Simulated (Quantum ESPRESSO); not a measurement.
A run of Quantum ESPRESSO 7.5:

The input pw.in:

```
&CONTROL
  calculation = 'scf'
  prefix = 'pwscf'
  outdir = './tmp'
  pseudo_dir = './pseudo'
  tprnfor = .true.
  tstress = .true.
  disk_io = 'nowf'
/
&SYSTEM
  ibrav = 0
  nat = 4
  ntyp = 2
  ecutwfc = 45
  ecutrho = 360
  nbnd = 34
  occupations = 'smearing'
  smearing = 'gaussian'
  degauss = 0.00367493
  nspin = 2
  starting_magnetization(1) = 0.125
  starting_magnetization(2) = 0
/
&ELECTRONS
  conv_thr = 1.6d-07
  electron_maxstep = 100
  mixing_beta = 0.7
  mixing_ndim = 20
/
ATOMIC_SPECIES
Pd   106.4200 pd_pbe_v1.4.uspp.F.UPF
S     32.0600 s_pbe_v1.4.uspp.F.UPF
CELL_PARAMETERS angstrom
   4.1833550200    0.0000000000    0.0000000000
  -2.0916775100    3.6228917200    0.0000000000
   0.0000000000    0.0000000000    6.8513696600
ATOMIC_POSITIONS crystal
Pd     0.6666666667    0.3333333333    0.0000000000
Pd     0.3333333333    0.6666666667    0.5000000000
S      0.6666666667    0.3333333333    0.6252000000
S      0.3333333333    0.6666666667    0.1252000000
K_POINTS automatic
5 5 3 0 0 0
HUBBARD {ortho-atomic}
U Pd-4d 4.0
```

Potentials or basis: GBRV 1.5 PBE.

Command:

```bash
$ OMP_NUM_THREADS=1 mpirun -n 2 pw.x -nk 2 -in pw.in > pw.out
```

Hardware: 2 MPI ranks on AMD EPYC 7571, on a shared host.

Task: Estimate the wall time of this run.

Result: It took 120 s on 2 MPI ranks on AMD EPYC 7571 (shared host), peak memory 0.58 GiB a rank. Counts: scf iterations 19, k pools 2, bands 34, k points 10, g dense 80941.
